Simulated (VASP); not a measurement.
## K$_{2}$Te (antifluorite), HSE06 single-point calculation: VASP's output and the unnamed code's

POSCAR

```
Te K
 1.0000000000000000
     0.0000000000000000    4.0908734558819804    4.0908734558819804
     4.0908734558819804    0.0000000000000000    4.0908734558819804
     4.0908734558819804    4.0908734558819804   -0.0000000000000000
 Te  K
   1   2
Cartesian
 -0.0000000000000000 -0.0000000000000000 -0.0000000000000000
  2.0454367279409902  2.0454367279409902  2.0454367279409902
  6.1363101838229710  6.1363101838229710  6.1363101838229710
```

VASP ran with the recommended PBE PAW datasets (24 valence electrons in the cell).

From OUTCAR

```
k-points           NKPTS =      8   k-points in BZ     NKDIM =     64   number of bands    NBANDS=     19

   NELECT =      24.0000    total number of electrons

   dimension x,y,z NGX =    48 NGY =   48 NGZ =   48
   dimension x,y,z NGXF=    96 NGYF=   96 NGZF=   96

  energy-cutoff  :      520.00
  volume of cell :      136.92
      direct lattice vectors                 reciprocal lattice vectors
     0.000000000  4.090873456  4.090873456    -0.122223287  0.122223287  0.122223287
     4.090873456  0.000000000  4.090873456     0.122223287 -0.122223287  0.122223287
     4.090873456  4.090873456  0.000000000     0.122223287  0.122223287 -0.122223287

 k-points in reciprocal lattice and weights: KPOINTS created by Atomic Simulation Env
   0.00000000  0.00000000  0.00000000       0.016
   0.25000000  0.00000000  0.00000000       0.125
   0.50000000  0.00000000  0.00000000       0.062
   0.25000000  0.25000000  0.00000000       0.094
   0.50000000  0.25000000  0.00000000       0.375
  -0.25000000  0.25000000  0.00000000       0.188
   0.50000000  0.50000000  0.00000000       0.047
  -0.25000000  0.50000000  0.25000000       0.094

 E-fermi :  -0.6610

 k-point     1 :       0.0000    0.0000    0.0000
  band No.  band energies     occupation
      1     -32.8040      2.00000
      2     -32.7783      2.00000
      3     -14.9917      2.00000
      4     -14.9917      2.00000
      5     -14.9917      2.00000
      6     -14.8887      2.00000
      7     -14.8887      2.00000
      8     -14.8887      2.00000
      9     -10.0268      2.00000
     10      -0.7969      2.00000
     11      -0.7969      2.00000
     12      -0.7969      2.00000
     13       2.1590      0.00000
     14       5.2364      0.00000
     15       5.2364      0.00000
     16       6.6412      0.00000
     17       6.6412      0.00000
     18       6.6412      0.00000
     19       7.2826      0.00000

 k-point     2 :       0.2500    0.0000    0.0000
  band No.  band energies     occupation
      1     -32.8001      2.00000
      2     -32.7819      2.00000
      3     -14.9867      2.00000
      4     -14.9783      2.00000
      5     -14.9783      2.00000
      6     -14.9184      2.00000
      7     -14.9051      2.00000
      8     -14.9051      2.00000
      9      -9.9543      2.00000
     10      -1.2204      2.00000
     11      -0.7746      2.00000
     12      -0.7746      2.00000
     13       3.1518      0.00000
     14       5.1579      0.00000
     15       5.1579      0.00000
     16       5.8034      0.00000
     17       6.5029      0.00000
     18       6.6726      0.00000
     19       6.6726      0.00000

 k-point     3 :       0.5000    0.0000    0.0000
  band No.  band energies     occupation
      1     -32.7909      2.00000
      2     -32.7908      2.00000
      3     -14.9792      2.00000
      4     -14.9499      2.00000
      5     -14.9470      2.00000
      6     -14.9470      2.00000
      7     -14.9395      2.00000
      8     -14.9395      2.00000
      9      -9.8825      2.00000
     10      -1.5009      2.00000
     11      -0.7531      2.00000
     12      -0.7531      2.00000
     13       4.0393      0.00000
     14       4.7246      0.00000
     15       5.1376      0.00000
     16       5.1376      0.00000
     17       7.0315      0.00000
     18       7.0315      0.00000
     19       7.2506      0.00000

 k-point     4 :       0.2500    0.2500    0.0000
  band No.  band energies     occupation
      1     -32.7995      2.00000
      2     -32.7824      2.00000
      3     -15.0060      2.00000
      4     -15.0060      2.00000
      5     -14.9816      2.00000
      6     -14.9261      2.00000
      7     -14.8802      2.00000
      8     -14.8802      2.00000
      9      -9.9314      2.00000
     10      -1.2812      2.00000
     11      -0.7937      2.00000
     12      -0.7937      2.00000
     13       3.3613      0.00000
     14       4.6409      0.00000
     15       5.3237      0.00000
     16       5.6831      0.00000
     17       6.9822      0.00000
     18       6.9822      0.00000
     19       7.1861      0.00000

 k-point     5 :       0.5000    0.2500    0.0000
  band No.  band energies     occupation
      1     -32.7938      2.00000
      2     -32.7878      2.00000
      3     -15.0377      2.00000
      4     -15.0006      2.00000
      5     -14.9970      2.00000
      6     -14.8974      2.00000
      7     -14.8923      2.00000
      8     -14.8833      2.00000
      9      -9.8613      2.00000
     10      -1.3975      2.00000
     11      -0.9534      2.00000
     12      -0.7736      2.00000
     13       3.6370      0.00000
     14       4.7801      0.00000
     15       5.4108      0.00000
     16       5.7100      0.00000
     17       6.6541      0.00000
     18       6.7241      0.00000
     19       7.5823      0.00000

 ...

  Total        0.0413688      0.0413688      0.0413688     -0.0000000      0.0000000      0.0000000
  in kB        0.4840670      0.4840670      0.4840670     -0.0000000      0.0000000      0.0000000
  external PRESSURE =       0.4840670 kB  Pullay stress =       0.0000000 kB

 POSITION                                       TOTAL-FORCE (eV/Angst)
 -----------------------------------------------------------------------------------
      0.00000      0.00000      0.00000        -0.000000     -0.000000     -0.000000
      2.04544      2.04544      2.04544        -0.000000     -0.000000     -0.000000
      6.13631      6.13631      6.13631         0.000000      0.000000      0.000000
 -----------------------------------------------------------------------------------
    total drift:                                0.000000      0.000000      0.000000

  FREE ENERGIE OF THE ION-ELECTRON SYSTEM (eV)
  ---------------------------------------------------
  free  energy   TOTEN  =        -9.6000078843 eV

  energy  without entropy=       -9.6000078843  energy(sigma->0) =       -9.60000788
```

Each program uses its own PAW datasets. VASP's cell holds 24 valence electrons and the unnamed code's 34. The unnamed code's stress includes a Pulay correction; VASP's doesn't.

**Question.** What does the unnamed code give for the same cell and level of theory?

**Answer.** gap between bands v and c 2.94 eV; least direct gap 2.98 eV; pressure 0.1 GPa.

The unnamed code printed

```
SCF 3 converged in 4 iterations: F = -10065.078919 eV  dr2 = 6.89e-9
  Residual-converged pass: ⟨swp⟩=2.5  Hψ=350  notcnv=0  max |occ|·‖R‖ = 2.2e-6 eV (tolerance 2.4e-6 eV)  dr2=6.85e-9  dr2_onsite=1.61e-10  max |Δocc| = 0.0e0
hybrid outer 2: dexx = +1.419e-7 eV, tail = 2.05e-8 eV, Δε = 3.34e-3 eV (about 1.71e-4 eV left of the loop's levels)
NSCF: frozen V_eff on 6 k-points
hybrid SCF converged: 2 outer / 10 inner (+2 warm-up), last move |dexx| = 1.42e-7 eV, tail = 2.05e-8 eV
Stability not checked: this state was not tested for a lower state beside it, because the functional holds exact exchange (a hybrid, or Hartree-Fock), whose exchange loop this test does not read (fock_operator; see scf.lower_state_search)
Free energy (F): -10065.078919 eV
Frozen-core exchange: fock
Harris-Foulkes:  -10065.078919 eV  (|F-HF|=5.37e-9)
Internal energy: -10065.078919 eV  (E = F + TS)
E sigma→0 (E₀):  -10065.078919 eV
Fermi energy:    1.970225 eV
--- Per-component energies (eV) ---
  E_band       = -614.416368
  E_kinetic    = 689.054697
  E_local      = -3105.224328  (includes V_loc(G=0)·N_el)
  E_nonlocal   = -285.691476
  E_hartree    = 1514.095237
  E_xc         = -316.546530
  E_vxc        = -345.802062  (∫ρ·V_xc dr)
  E_exx        = -93.206142  (= α·E_x^exact, valence–valence)
  E_paw        = -6218.799706  (= ΣΔE_a)
  E_vpaw       = -408.534257  (= ΣTr[D̂ρ^β])
  E_aug_tail   = -0.000186  (compensation charges beyond the density's cutoff)
  E_ewald      = -2248.297521
  E_core_change = -0.462964  (= ΣΔE_core)
  E_smearing   = -0.000000  (= −TS)
  E_closure    = 0.000001  (closes the sum)
  Σ components = -10065.078919   (vs F -10065.078919, Δ=-1.82e-12)
--- Forces (eV/Å), atoms counted from 1 ---
  atom   1  Te    -0.00000000     0.00000000     0.00000000
  atom   2  K     -0.00000000     0.00000000     0.00000000
  atom   3  K      0.00000000    -0.00000000     0.00000000
  max |Σ_I F_I| component: 9.25e-18 eV/Å
--- Stress (GPa, compression-positive) ---
        0.060909      -0.000000      -0.000000
       -0.000000       0.060909       0.000000
       -0.000000       0.000000       0.060909
  P = ⅓ Tr σ = 0.0609 GPa (0.609 kbar)
--- Band table (eV; the first three rows and the last of 8) ---
  k-point 0: bands = ["-34.3652", "-34.3652", "-34.3652", "-34.3612", "-34.3612", "-30.0607", "-30.0348", "-12.2503", "-12.2503", "-12.2503", "-12.1468", "-12.1468", "-12.1468", "-7.3236", "1.9250", "1.9250", "1.9250", "4.9057", "7.9488", "7.9488", "9.3573"]
  k-point 1: bands = ["-34.3652", "-34.3652", "-34.3652", "-34.3612", "-34.3612", "-30.0567", "-30.0384", "-12.2455", "-12.2368", "-12.2368", "-12.1770", "-12.1634", "-12.1634", "-7.2501", "1.5028", "1.9480", "1.9480", "5.8953", "7.8702", "7.8702", "8.5167"]
  k-point 2: bands = ["-34.3652", "-34.3652", "-34.3652", "-34.3612", "-34.3612", "-30.0475", "-30.0473", "-12.2387", "-12.2084", "-12.2055", "-12.2055", "-12.1978", "-12.1978", "-7.1773", "1.2227", "1.9702", "1.9702", "6.7753", "7.4378", "7.8500", "7.8500"]
  k-point 7: bands = ["-34.3652", "-34.3652", "-34.3652", "-34.3612", "-34.3612", "-30.0473", "-30.0473", "-12.3220", "-12.2887", "-12.2053", "-12.2053", "-12.1242", "-12.1231", "-7.1334", "1.5214", "1.5214", "1.9061", "6.1767", "7.9577", "7.9577", "8.4522"]
```

The HSE06 single point behind this (3 atoms in its input) needed 20 min of wall time on one MPI rank of Intel Xeon Platinum 8488C. Launch command: `mpirun -np 1 vasp_std`. The host was shared, so the time is rough.
